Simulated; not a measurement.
What does this script print? It uses the DFT code, driven from Python.

`run_prototypes.py`
```python
import dft as az
import numpy as np
import spglib

FUNCTIONAL = "pbesol"
KSPACING = 0.27
OCCUPATIONS = "fermi_dirac"
WIDTH_EV = 0.05


def cu3au(first, second, a):
    return (
        az.Lattice.cubic(a)
        .space_group(221)
        .atom(first, [0, 0, 0])
        .atom(second, [0, 0.5, 0.5])
    )


def fe3al(a_site, b_site, a):
    return (
        az.Lattice.fcc(a)
        .space_group(225)
        .atom(a_site, [0, 0, 0])
        .atom(b_site, [0.5, 0.5, 0.5])
        .atom(b_site, [0.25, 0.25, 0.25])
        .primitive()
    )


def reo3(first, second, a):
    return (
        az.Lattice.cubic(a)
        .space_group(221)
        .atom(first, [0, 0, 0])
        .atom(second, [0.5, 0, 0])
    )


def run_phase(name, crystal, relax=True):
    calc = crystal.calculation()
    calc = calc.functional(FUNCTIONAL)
    calc = calc.basis(35 * az.Ry)
    calc = calc.kpoints(spacing=KSPACING).occupations(OCCUPATIONS, width=WIDTH_EV)
    calc = calc.stress()
    calc = calc.band_table()
    if relax:
        calc = calc.relax(force_tolerance=0.02, cell=True)
    return calc.run(threads=1)

def bulk_modulus(name, outcome, step=0.01):
    # B = -V dP/dV from the pressures of two uniformly scaled cells, atoms held at their fractions
    pressure = []
    for factor in (1 - step, 1.0, 1 + step):
        cell = az.Crystal(lattice=az.Lattice.of(outcome.lattice.cell_ang * factor ** (1 / 3)))
        for site in outcome.report["lattice"]["sites"]:
            cell = cell.atom(site["symbol"], site["position_frac"])
        pressure.append(np.trace(run_phase(name, cell, relax=False).report["stress_gpa"]) / 3)
    slope, bend = (pressure[0] - pressure[2]) / (2 * step), abs(pressure[0] + pressure[2] - 2 * pressure[1])
    # a jump of mesh or basis between the cells shows as a kink: no modulus then
    return float(slope) if bend < 12 * step**2 * abs(slope) + 0.15 and abs(pressure[1]) < 1.5 else float("nan")

def relaxed_twice(name, crystal):
    # the second pass draws mesh and plane waves anew for the relaxed cell
    first = run_phase(name, crystal)
    again = az.Crystal(lattice=az.Lattice.of(first.lattice.cell_ang))
    for site in first.report["lattice"]["sites"]:
        again = again.atom(site["symbol"], site["position_frac"])
    return run_phase(name, again)


def space_group(outcome):
    sites = outcome.report["lattice"]["sites"]
    kinds = sorted({site["symbol"] for site in sites})
    cell = (outcome.lattice.cell_ang, [site["position_frac"] for site in sites], [kinds.index(site["symbol"]) for site in sites])
    return spglib.get_spacegroup(cell, symprec=0.01)


def pressure_gpa(outcome):
    return float(np.trace(outcome.report["stress_gpa"]) / 3)


def volume_per_atom(outcome):
    return abs(np.linalg.det(outcome.lattice.cell_ang)) / len(outcome.lattice.sites)


def main() -> None:
    phases = {}
    phases["Cu3Au"] = cu3au("Cu", "Zr", 4.31)
    phases["Fe3Al"] = fe3al("Cu", "Zr", 6.84)
    phases["ReO3"] = reo3("Cu", "Zr", 4.71)

    done = {}
    for name, crystal in phases.items():
        try:
            done[name] = relaxed_twice(name, crystal)
        except az.NonConvergedError as error:
            print(name, "did not converge:", str(error)[:120])

    energy = {name: o.report["energy_sigma0_ev"] / len(o.lattice.sites) for name, o in done.items()}
    lowest = min(energy.values())
    rows = [(name, len(o.lattice.sites), 1000 * (energy[name] - lowest), space_group(o), pressure_gpa(o), volume_per_atom(o), bulk_modulus(name, o)) for name, o in done.items()]
    rows.sort(key=lambda row: row[2])
    print("| phase | atoms | dE (meV/atom) | space group | P (GPa) | V (A^3/atom) | B (GPa) |")
    print("| --- | --- | --- | --- | --- | --- | --- |")
    for row in rows:
        print(f"| {row[0]} | {row[1]:d} | {row[2]:.1f} | {row[3]} | {row[4]:.2f} | {row[5]:.3f} | {row[6]:.0f} |")


if __name__ == "__main__":
    main()
```

```console
$ python run_prototypes.py
| phase | atoms | dE (meV/atom) | space group | P (GPa) | V (A^3/atom) | B (GPa) |
| --- | --- | --- | --- | --- | --- | --- |
| Cu3Au | 4 | 0.0 | Pm-3m (221) | 0.02 | 19.157 | 105 |
| Fe3Al | 4 | 71.5 | Fm-3m (225) | -0.00 | 18.940 | 114 |
| ReO3 | 4 | 1270.4 | Pm-3m (221) | 0.01 | 29.590 | 70 |
```

Reading the output:
- For the metals among these phases the mesh is modest: differences between phases can be off by up to 40 meV an atom.
- Pressure is positive in compression.
- The cells are built on prototypes, so most aren't the phase found in nature. Rows bear the name of their start, and a relaxation keeps or raises the symmetry. Differences under about 40 meV an atom lie within the error of mesh and functional.
- It ran for 110 s on 1 thread of Arm Neoverse V1, with other jobs on the host, peak memory 0.5 GiB.

(Lines on the test bed's own set-up are left out of the output.)
